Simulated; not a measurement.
MgTe: least direct gap as volume per atom varies

All results are calculated. Band levels at named k points (names of the unstrained cell) at fixed atoms, from the valence top (v1 top filled band, c1 lowest empty), gap the least over mesh, points and any path between them, spin-unpolarised plane waves, DDH-PBE0 mixes 1/eps_inf of exact exchange.

Cell of the first row (space group F-43m, No. 216):
```
MgTe
1.0
      0.0000     3.1038     3.1038
      3.1038     0.0000     3.1038
      3.1038     3.1038     0.0000
Mg Te
1 1
Direct
  0.00000 0.00000 0.00000
  0.25000 0.25000 0.25000
```

Settings of every row: periodic directions 3; functional PBE; spin orbit no; potentials PAW; wave cutoff 420 eV; k mesh 8x8x8; smearing width 0.02 eV.

Point:
| name | a (fraction of the reciprocal vector) | b (fraction of the reciprocal vector) | c (fraction of the reciprocal vector) |
| --- | --- | --- | --- |
| Gamma | 0 | 0 | 0 |
| X | -0.5 | -0.5 | 0 |
| U | -0.375 | -0.375 | 0.25 |
| K | -0.375 | 0 | 0.375 |
| L | 0 | 0 | 0.5 |
| W | -0.5 | -0.25 | 0.25 |

Limits: semilocal functionals tend to give too small a gap; no spin-orbit coupling, which shifts gaps with heavier elements (MgTe); the cell comes from a prototype or a list of computed structures and needn't be the stable phase.

| row | volume per atom (Å³) | least direct gap (eV) | band gap (eV) |
| --- | --- | --- | --- |
| 1 | 29.9 | 2.987 | 2.657 |
| 2 | 31.701 | 2.707 | 2.707 |
| 3 | 31.808 | 2.692 | 2.692 |
| 4 | 32.792 | 2.551 | 2.551 |
| 5 | 33.796 | 2.416 | 2.416 |
| 6 | 34.82 | 2.285 | 2.285 |
| 7 | 35.864 | 2.159 | 2.159 |
| 8 | 36.277 | 2.111 | 2.111 |
| 9 | 36.93 | 2.037 | 2.037 |
| 10 | 38.016 | ? | ? |
| 11 | 38.39 | 1.881 | 1.881 |

Question: what least direct gap should row 10 give?

Worked fit of least direct gap. Take t = volume per atom − 34, in Å³. The shown rows have t = -4.1, -2.299, -2.192, -1.208, -0.204, 0.82, 1.864, 2.277, 2.93, 4.39. Least squares give least direct gap = 2.3893 − 0.13084 × t + 0.003529 × t² eV; a straight line predicts inner rows, each left out in turn, worse (root mean square 0.015 against 0.0014 eV). The rows lie off it by 0.002, -0.002, -0.001, -0.002, 0.000, 0.001, 0.001, 0.001, 0.001, -0.002. The withheld row has t = 4.016, so the fit gives 2.3893 − 0.13084 × (4.016) + 0.003529 × (4.016)² = 1.921 eV.

The calculation gave 1.92 eV. The fit lies 0.001 eV (0.09 % of the column's range) above it, one unit of the last digit.

The other values of row 10: band gap 1.92 eV.

Time and hardware: 11 timed runs behind this (PBE single point; inputs of 2 atoms) took 1.3 to 4 s of wall time each (median 1.5 s), on 2 to 4 threads of AMD EPYC 7R13 (Zen 3), where recorded. Some hosts were shared, and the program was a development build.
